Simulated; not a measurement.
KCmO2 (NaFeO2-type structure)

Level of theory: DFT, PBE+U (U_eff = 4 eV on Cm 5f), scalar-relativistic, collinear spin; plane waves to 420 eV with PAW datasets, Γ-centred 8×8×8 mesh, 0.05 eV Gaussian smearing; PAW files: the program's generated set soft_2.

```xyz
4
Lattice="1.8103 1.0452 6.3137 -1.8103 1.0452 6.3137 0.0000 -2.0903 6.3137" Properties=species:S:1:pos:R:3 pbc="T T T"
K     0.0000    0.0000    9.4705
Cm    0.0000    0.0000    0.0000
O     0.0000    0.0000    5.1010
O     0.0000    0.0000   13.8401
```

The start was a prototype's sites filled with these elements, not a measured cell.

The geometry is fixed. Moments are started on Cm in several ways. q is the propagation vector of an order in a doubled cell, in units of this cell's reciprocal vectors; doubled cells take an equivalent mesh or are counted from a ferromagnetic run in the same cell, unless said otherwise. Energies count from the first row, the state in which the cell was relaxed.

The starts:
- ferromagnetic
- no spin polarisation
- antiparallel, q = (0, 0, 1/2)
- antiparallel, q = (0, 1/2, 1/2)
- antiparallel, q = (1/2, 1/2, 1/2)

**Question.** Which start ends lowest?

**Answer.** Lowest, alike within 0.5 meV/atom: antiparallel, q = (0, 0, 1/2); antiparallel, q = (0, 1/2, 1/2).

```csv
start,largest typed moment (μB),ΔE (meV/atom),gap on the mesh (eV),P (GPa),final spin moments (μB)
ferromagnetic,7.11*,0.0,2.31,0.0,Cm 6.47
no spin polarisation,0.00,1760.0,metal,-3.4,none
"antiparallel, q = (0, 0, 1/2)",7.00*,-2.7,2.83,-0.1,"Cm 6.46, -6.46"
"antiparallel, q = (0, 1/2, 1/2)",7.00*,-2.7,2.79,-0.1,"Cm 6.46, -6.46"
"antiparallel, q = (1/2, 1/2, 1/2)",7.00*,0.0,2.50,0.0,"Cm 6.47, -6.47"
```

A star marks runs that didn't start from the typed moments alone: they went on from the state of an earlier run.

The next distinct energy lies only 2.7 meV/atom above the lowest at one geometry; relaxing each state, or a finer mesh, could change the order.

The atoms aren't at rest in: no spin polarisation (forces up to 0.46 eV/Å), so relaxing would lower that row.

The row without spin polarisation prices the pairing of the open shell's electrons, in one of several fillings that the shell can take under U, not a magnetic ordering energy.

Only orders that fit these small cells were tried, so the real crystal's order may be another.

Hund's first rule gives Cm³⁺ with 7 f electrons 7 unpaired spins, a spin moment of 7 μB; the run has 6.46 μB on Cm (atomic spheres) and 7.12 f electrons on orthogonalised orbitals. The moment is close to the ion's, so in this run the shell is localised and nearly fully polarised.

No spin–orbit coupling, a notable omission for heavy elements. Site moments are of spin, integrated over atomic spheres.

The open shells may stand above their lowest state.

Time and hardware: 7 of the runs behind this (inputs of 4 to 8 atoms) needed 8.8 s to 4.5 min of wall time each (median 47 s), on 2 threads of Arm Neoverse V1. For example: PBE+U single point (5 runs, 4 to 8 atoms), 8.8 to 55 s each; PBE+U fixed-volume relaxation (4 atoms), 47 s. Launch command: `dft run input.yaml --threads 2 --pin off --max-ram 3072MiB --backend cpu --events-out ev --progress --plain --runs-dir out`. The times give a sense of scale, and aren't a controlled comparison. The hosts were shared, and the program was a development build.
